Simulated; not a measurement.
## SCF questions for CaAlGe

System: CaAlGe, a generated cell with substituted elements and displaced atoms (not relaxed); the cell holds 6 atoms.

```yaml
crystal:
  lattice:
    - [4.16947, -0.00502, -0.00781]
    - [-0.00502, 4.21347, 0.01207]
    - [-0.01393, 0.02153, 7.47806]
  atoms:
    - { symbol: Ca, position: [0.32713, 0.28989, 0.61108] }
    - { symbol: Ca, position: [0.73458, 0.79434, 0.38507] }
    - { symbol: Ge, position: [0.17056, 0.22314, 0.17267] }
    - { symbol: Ge, position: [0.75143, 0.71115, 0.78511] }
    - { symbol: Al, position: [0.69598, 0.27624, 0.00606] }
    - { symbol: Al, position: [0.26774, 0.73293, 0.00277] }
```

Atoms are numbered from 1 in the order listed.

These are results of DFT, PBEsol, PAW, plane waves, scalar-relativistic (development build ahead of 0.2.0), not measurements.

```yaml
Plane-wave_cutoff: 420 eV
k-point_mesh: 6×6×3 (Γ-centred)
Occupations: Fermi–Dirac smearing, 0.1 eV
Valence_electrons: 54
Spin: off
```

The starting density is a sum of atomic densities corrected by a trained network, so it is already close to self-consistency.

Default run: converged in 8 iterations, with no gap on the k-mesh. The search for lower states is off, and runs that name a mixer don't switch to direct minimisation.

(1) Outcome with Broyden, β 0.3, history 8, no preconditioner (limit 70 iterations)?

(2) Change to Fermi–Dirac smearing, width 2.0 eV (limit 70 iterations). Does it converge, and to what?

(3) Change to fixed occupations (limit 70 iterations). Does it converge, and to what?

Answers

(1) Converged in 9 iterations: the same free energy.

(2) Converged in 9 iterations: free energy shifted by -3235 meV/atom, zero-width estimate shifted by -131 meV/atom, so these numbers say nothing of the material, forces change by up to 0.872 eV/Å, pressure 17.5 GPa against 3.4.

(3) Converged in 8 iterations: free energy shifted by +27.6 meV/atom, zero-width estimate shifted by +17.5 meV/atom, but the bands overlap, so whole fillings don't suit this cell, forces change by up to 0.205 eV/Å, pressure 3.1 GPa against 3.4.

Run times: 4 timed runs behind this (inputs of 6 atoms) took 5 to 14 s of wall time each, on 2 threads of Intel Xeon 6975P-C (Granite Rapids). Launch command: `dft run input.yaml --threads 2 --pin off --max-ram 5120MiB --backend cpu --events-out ev --progress --plain --runs-dir out`. The hosts were shared with other jobs.
